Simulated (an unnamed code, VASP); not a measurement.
**One calculation of Co, two programs**

```
CELL_PARAMETERS angstrom
0.00000 2.33123 2.33123
2.33123 0.00000 2.33123
2.33123 2.33123 0.00000
ATOMIC_POSITIONS crystal
Co 0.12500 0.12500 0.12500
Co 0.87500 0.87500 0.87500
```

Alike in both runs: task single point; functional LDA; k mesh 13 × 13 × 13; occupations fermi-dirac, width 0.1 eV; no spin polarisation.

|  | VASP | unnamed code |
| --- | --- | --- |
| version | VASP 6.6.1 | unnamed code |
| potentials or method | VASP PAW LDA potentials, release 64 (Co) | plane waves (420 eV) with PAW, scalar-relativistic |
| plane-wave cutoff (eV) | 520 | 420 |
| valence electrons in the cell | 18 | 34 |

VASP gave:

```
pressure (GPa) : 13.6
```

Problem. Which values does the unnamed code return?

Solution. Pressure (GPa): 16.7.

The two sets of potentials don't hold the same shells in valence. The unnamed code warned: «pseudo_functional_mismatch».

Caveats: the run has no spin polarisation. Spin polarisation is off, so any magnetic state and its effect on volume and gap are missing.

How long it took:

|  | VASP | unnamed code |
| --- | --- | --- |
| wall time | not given | 1.2 s |
| run on | 1 core | 2 threads |
| processor | AMD EPYC 7R43 (Zen 3) | Arm Neoverse V2 |
| launch command | `mpirun -np 1 vasp_std > vasp.out` | `dft run input.yaml --threads 2 --pin off --max-ram 5120MiB --backend cpu --events-out ev --progress --plain --runs-dir out` |

Each run was timed once on a host shared with other jobs, which can slow it. A run may also have computed things that aren't shown. The unnamed code was a development build.
